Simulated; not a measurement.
# LuCuTe2: the cost of one run

Computed with the Python package of the program. Level of theory: DFT PBEsol, plane waves, PAW.

## Step 1: The structure

Symmetry: P-3m1, No. 164, trigonal system. Conventional cell: a = 4.218 Å, b = 4.218 Å, c = 6.636 Å, α = 90.00°, β = 90.00°, γ = 120.00°. Around Lu (site symmetry -3m) lie 6 Te at 3.03 Å and 2 Cu at 3.32 Å. Around Cu (site symmetry -3m) lie 6 Te at 2.87 Å. Around Te (site symmetry 3m) lie 3 Cu at 2.87 Å and 3 Lu at 3.03 Å.

The script holds or builds the structure itself.

## Step 2: Script

deck_lucute2.py

```python
# -*- coding: utf-8 -*-
"""LuCuTe2 from an input typed as a mapping."""

from collections import Counter
import warnings

import dft as az

warnings.simplefilter("ignore", az.DeckWarning)

settings = {
    "crystal": {
        "lattice": [[4.218234, 0.0, 0.0], [-2.109117, 3.653098, 0.0], [0.0, 0.0, 6.636499]],
        "atoms": [
            {"symbol": "Lu", "position": [0.0, 0.0, 0.0]},
            {"symbol": "Cu", "position": [0.0, 0.0, 0.5]},
            {"symbol": "Te", "position": [0.333333, 0.666667, 0.272253]},
            {"symbol": "Te", "position": [0.666667, 0.333333, 0.727747]},
        ],
    },
    "kpoints": {"mp_grid": {"grid": [6, 6, 4]}},
    "hamiltonian": {"xc": "pbesol"},
    "scf": {"occupations": {"method": "gaussian", "width": 0.15}},
    "basis": {"ecutwfc": "31 Ry"},
    "output": {"stress": True, "eigenvalues": True},
}

done = az.Session.from_dict(settings).plan(threads=1).execute()
r = done.report

print(f"free energy      {r['free_energy_ev']:.5f} eV")
print(f"per atom         {r['free_energy_ev'] / len(done.lattice.sites):.5f} eV")
print(f"SCF iterations   {r['n_iterations']}  (converged: {r['converged']})")

edges = r.get("band_edges_ev")
if edges:
    print(f"band edges on the mesh: {edges[0]:.3f} and {edges[1]:.3f} eV, gap {edges[1] - edges[0]:.3f} eV")
else:
    print("no band edges reported (a metal, or a gap too narrow for this smearing); Fermi level", round(r["fermi_energy_ev"], 3), "eV")

print("energy terms (eV)")
for term, value in r["components"].items():
    if abs(value) > 1e-9:
        print(f"  {term:26s} {value:16.5f}")

told = Counter((n["data"]["severity"], n["data"]["kind"]) for n in done.notices if n["event"] == "notice")
for (severity, kind), count in sorted(told.items()):
    print(f"{severity:8s} {kind} x{count}")
```

## Step 3: Running it

On the command line:

```sh
$ python deck_lucute2.py
```

What time and memory should one allow on 1 thread of Intel Xeon Platinum 8259CL at 2.50GHz (Skylake/Cascade Lake), shared host?

About 9.1 s, with a peak of 0.49 GiB.
